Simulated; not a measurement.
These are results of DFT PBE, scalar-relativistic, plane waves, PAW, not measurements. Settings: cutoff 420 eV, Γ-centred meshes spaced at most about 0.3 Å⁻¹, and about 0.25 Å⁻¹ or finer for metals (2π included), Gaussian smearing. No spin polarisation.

Each guess is relaxed in cell and atoms at zero pressure, on a coarse mesh first where it starts far from rest and then on a converged one. The steps can't lower the symmetry of the start, but it can rise. Energies are static (0 K, no zero-point motion).

Two unrelaxed guesses for BeSeS3:

A.

Space group R3m:H (No. 160). a = 6.228 Å, b = 6.228 Å, c = 8.099 Å, α = 90.00°, β = 90.00°, γ = 120.00°
```csv
atom,site,symmetry,x,y,z
Be,3a,3m,0.3333,0.6667,0.6685
Se,3a,3m,0.3333,0.6667,0.1401
S,9b,.m,0.0496,0.5248,0.0536
```

B.

Space group Pm-3m (No. 221). a = 4.927 Å, b = 4.927 Å, c = 4.927 Å, α = 90.00°, β = 90.00°, γ = 90.00°
```tsv
atom	site	symmetry	x	y	z
Be	1b	m-3m	0.5000	0.5000	0.5000
Se	1a	m-3m	0.0000	0.0000	0.0000
S	3d	4/mm.m	0.0000	0.0000	0.5000
```

Question: Which guess leads to the lower structure, and by how much?

Answer: A ends lower, by 0.92 eV/atom. A: R3m at 18.1 Å³/atom → R3m at 29.2 Å³/atom; B: Pm-3m at 23.9 Å³/atom → Pm-3m (cubic perovskite type) at 21.3 Å³/atom. Counting S atoms around Be and Se (those within 1.25 times the shortest such distance or 1.15 times the sum of covalent radii; the shortest distance is added where it is long for a bond), the end of A has Be 3, Se 3 and the end of B has Be 12 from 3.4 Å, Se 6. End of A. Conventional cell: a = 6.599 Å, c = 11.595 Å. Be has 3 S at 2.05 Å; Se is surrounded by 3 S at 2.24 Å; around S lie 1 Be at 2.05 Å and 1 Se at 2.24 Å. End of B. Conventional cell: a = 4.740 Å. Around Be lie 12 S at 3.35 Å (long contacts); around Se lie 6 S at 2.37 Å; around S lie 2 Se at 2.37 Å, 4 Be at 3.35 Å and 8 S at 3.35 Å.

Ends held by symmetry can be saddle points. Neither end is the lowest form computed: that has space group Amm2 (No. 38) and lies 28 meV/atom below the better end. Even the lowest of the cells shown lies +0.13 eV/atom against the elements. No dispersion correction is applied, so the spacing and binding between layers, chains or molecules are poorly described (R3m), and this can change margins and order among such cells. Some structure types and database cells were kept out of the candidates from the start, so a known form may be missing.
